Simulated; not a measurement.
# YbSb in the CsCl-type structure

The computed numbers are results of PBE+U (U_eff = 6 eV on Yb 4f), scalar-relativistic (collinear spin) in a plane-wave PAW code at 420 eV, Γ-centred 8×8×8 mesh, 0.05 eV Gaussian smearing. The datasets are the program's generated set soft_2.

```
CELL_PARAMETERS angstrom
3.87106 0.00000 0.00000
0.00000 3.87106 0.00000
0.00000 0.00000 3.87106
ATOMIC_POSITIONS crystal
Yb 0.00000 0.00000 0.00000
Sb 0.50000 0.50000 0.50000
```

The cell came from substitution into a structure type; no database entry of this phase was matched, which doesn't show that none exists.

Magnetic state: non-magnetic, site spin moments none.

Cell and atoms are those of this level's equilibrium.

The cell has space group Pm-3m (read at 0.01 Å). In it the stress is 0.00, 0.00, 0.00, 0.00, 0.00, 0.00 GPa and the largest force component 0.000 eV/Å. Each change below starts from this cell, without further relaxation. Stress is in GPa, positive in compression, in the order xx, yy, zz, yz, xz, xy; energies are counted from the cell above and are free energies with the smearing's entropy, which match forces and stress in a metal.

**Question.** What happens when atom 2 (Sb) is moved by 0.02 Å along z?

**Answer.** The energy changes by 0.5 meV per cell, and the force on it along the shift is -0.0459 eV/Å (−F/u = 2.30 eV/Å²). Stress: 0.01, 0.01, 0.00, 0.00, 0.00, 0.00.
```
atom  Fx (eV/Å)     Fy      Fz
 Yb1      0.000  0.000   0.046
 Sb2      0.000  0.000  -0.046
```

**Question.** What stress follows from an engineering strain of 2 % in xy, atoms carried along?

**Answer.** 0.04, 0.04, -0.03, 0.00, 0.00, -0.10 GPa; the energy changes by 0.3 meV per cell. So small a shear stiffness is near an instability, and in a metal within what the mesh can shift.
The change of the stress over the strain gives a clamped-atom stiffness of about 4.9 GPa for this component.

**Question.** All atoms and the cell are disturbed at random:
```xyz
2
Lattice="3.8668 -0.0391 0.0326 -0.0391 3.9429 0.0232 0.0326 0.0232 3.8501" Properties=species:S:1:pos:R:3 pbc="T T T"
Yb   -0.0499    0.0281    0.0213
Sb    1.9801    1.9354    1.9316
```
Give the energy change, the stress and the forces.

**Answer.** 18.2 meV per cell; stress -0.37, -0.47, -0.09, -0.08, -0.24, 0.01 GPa.
```tsv
atom	Fx (eV/Å)	Fy	Fz
Yb1	0.211	-0.104	-0.104
Sb2	-0.211	0.104	0.104
```

No spin–orbit coupling, a notable omission for heavy elements. The run wasn't fully tested for a lower electronic state. The run holds 1.0 f electrons more on Yb than the trivalent ion has, so it is divalent here. In such compounds it is trivalent as a rule, so this state is likely an artefact, and the extra f charge swells the ion.

Timing: 4 timed runs behind this (inputs of 2 atoms) needed 7.1 to 32 s of wall time each, on 2 threads of Intel Xeon 6975P-C (Granite Rapids). Launch command: `dft run input.yaml --threads 2 --pin off --max-ram 2662MiB --backend cpu --events-out ev --progress --plain --runs-dir out`. The hosts were shared with other jobs. The program was a development build.
